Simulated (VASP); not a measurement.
Write the native input for VASP 6.6.1 that does the following.

- Task: relaxation of cell and atoms
- Functional: r2SCAN
- Dispersion: D4
- Potentials or basis: VASP PAW PBE potentials, release 64 (Cr_pv, N)
- Cutoff: 600 eV
- k mesh: 11 × 11 × 9
- Occupations: gaussian, width 0.05 eV
- Spin: collinear spin, ferromagnetic start
- Starting moments: [3.0, 0.0] μB
- Further INCAR settings: ALGO = Normal; EDIFF = 1e-06; IBRION = 2; EDIFFG = -0.01; NSW = 40; ISIF = 3

The structure of CrN lies in POSCAR:

```
CrN
1.0
    2.8962474700      0.0000000000      0.0000000000
   -1.4481237300      2.5082238800      0.0000000000
    0.0000000000      0.0000000000      2.8265940400
Cr N
1 1
Direct
    0.0000000000      0.0000000000      0.0000000000
    0.6666666667      0.3333333333      0.5000000000
```

The cell comes from a database or a generator and needn't be the stable form of this composition.

These files were run (other wordings do the same):

INCAR

```
SYSTEM = CrN
ALGO = Normal ; EDIFF = 1E-6
EDIFFG = -0.01 ; ENCUT = 600
IBRION = 2 ; ISIF = 3
ISMEAR = 0 ; ISPIN = 2
IVDW = 13 ; LASPH = .TRUE.
LCHARG = .FALSE. ; LMAXMIX = 4
LMIXTAU = .TRUE. ; LORBIT = 11
LREAL = .FALSE. ; LWAVE = .FALSE.
MAGMOM = 3 0 ; METAGGA = R2SCAN
NELM = 120 ; NSW = 40
PREC = Accurate ; SIGMA = 0.05
VDW_A1 = 0.51559235 ; VDW_A2 = 5.77342911
VDW_S6 = 1.0 ; VDW_S8 = 0.6018749
```

KPOINTS

```
k-points
0
G
  11 11 9
  0 0 0
```

Potentials or basis: VASP PAW PBE potentials, release 64 (Cr_pv, N).

Launch:

```console
$ cat potpaw_PBE.64/Cr_pv/POTCAR potpaw_PBE.64/N/POTCAR > POTCAR
$ mpirun -np 1 vasp_std > vasp.out
```

Results of the run:

The relaxed volume is 7.94 Å³/atom. The relaxed cell is a = 2.671 Å, b = 2.671 Å, c = 2.572 Å, α = 90.00°, β = 90.00°, γ = 120.00°, the space group after relaxing (to 0.05 Å) is P-6m2 (No. 187) and the energy gained by relaxing is 471.3 meV/atom. The ionic steps are 14. The pressure after relaxing is -0.1 GPa, the band gap on the k mesh is none (metal or under the smearing width) and the net moment is -0.53 μB per cell. The site moments are Cr -0.64; N +0.09 μB. The valence electrons inside the program's atomic spheres are Cr 11.32; N 3.76 and the dispersion energy per atom is -0.155 eV.

Caveat: the volume moved by over 15 % at a fixed basis, so the end points are rough; the PAW data sets were made with another functional, which shifts forces and pressure a little; a cell with one magnetic atom can't hold antiferromagnetic order, which such compounds often take; pairwise dispersion overbinds metals, which lowers pressure and volume.

Run time: 12 min on 1 thread of Intel(R) Xeon(R) 6975P-C (Granite Rapids), on a shared host, peak memory 0.21 GiB.
